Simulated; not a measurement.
## Kick test of a cell of ZrNb2N3

The structure comes from a generated guess, relaxed at this level; another structure or a mixture of phases may lie lower.

Theory: DFT PBE, scalar-relativistic, plane waves, PAW. Settings: cutoff 420 eV, Γ-centred mesh 12×12×4 on the computed 6-atom cell, Gaussian smearing of 0.10 eV; no spin polarisation.

The cell below (6 atoms, space group P-3m1 (No. 164)) is relaxed within its symmetry.

```
Zr Nb N
1.0
     3.16981    0.00000    0.00000
    -1.58491    2.74514    0.00000
     0.00000    0.00000    7.72967
Zr Nb N
1 2 3
Direct
  0.00000 0.00000 0.00000
  0.66667 0.33333 0.33673
  0.33333 0.66667 0.66327
  0.00000 0.00000 0.50000
  0.66667 0.33333 0.82603
  0.33333 0.66667 0.17397
```

For the test a repeat of it with 12 atoms (edges 3.17, 5.49, 7.73 Å) was strained at random (σ = 1.5 % a component), the atoms were moved at random (σ = 0.10 Å), and all was relaxed again on a coarse 8×4×4 mesh (in the run’s order of axes) with 0.20 eV smearing, with no symmetry imposed.

Task: Is the structure stable against such a distortion?

Result: It doesn't return. The energy falls by 22 meV/atom on that mesh, the volume changes by 0.3 %, and the end has space group P2_1/m (No. 11) at a loose tolerance. Relaxed again on a 6×10×4 mesh with 0.10 eV smearing, the new structure lies 18 meV/atom below the first (mesh in the axes of the run's cell; the cell below is made exact in the group named). Space group P2_1/m (No. 11), monoclinic, a = 5.490 Å, b = 3.160 Å, c = 7.779 Å, β = 90.9°. Zr is surrounded by 6 N at 2.22–2.31 Å, 6 Nb at 3.11–3.26 Å and 6 Zr at 3.16–3.17 Å; around Nb on its first site lie 6 N at 2.20–2.35 Å, 7 Nb at 2.92–3.16 Å and 3 Zr at 3.11–3.25 Å; Nb on its second site is surrounded by 6 N at 2.19–2.27 Å, 7 Nb at 2.92–3.24 Å, 3 Zr at 3.17–3.26 Å and 2 Nb at 3.42 Å; around N on its first site lie 6 Nb at 2.22–2.26 Å; 2 more sites not described.

```
Zr Nb N
1.0
     5.49045    0.00000    0.00000
     0.00000    3.15971    0.00000
    -0.12176    0.00000    7.77774
Zr Nb N
2 4 6
Direct
  0.74998 0.75000 0.00113
  0.25002 0.25000 0.99887
  0.55797 0.25000 0.33733
  0.11094 0.75000 0.33722
  0.44203 0.75000 0.66267
  0.88906 0.25000 0.66278
  0.75858 0.75000 0.48315
  0.24142 0.25000 0.51685
  0.57701 0.25000 0.83536
  0.08256 0.75000 0.82287
  0.42299 0.75000 0.16464
  0.91744 0.25000 0.17713
```

Wall-clock times, where recorded: PBE single point (12 atoms), 12 s; PBE cell relaxation (3 runs, 6 to 12 atoms), 35 s to 5 min each. They ran on one thread of Intel Xeon 6975P-C (Granite Rapids). Launch command: `dft run input.yaml --threads 1 --pin off --max-ram 2560MiB --backend cpu --events-out ev --progress --plain --runs-dir out`. The times give a sense of scale, and aren't a controlled comparison. The hosts were shared with other jobs. The program was a development build.
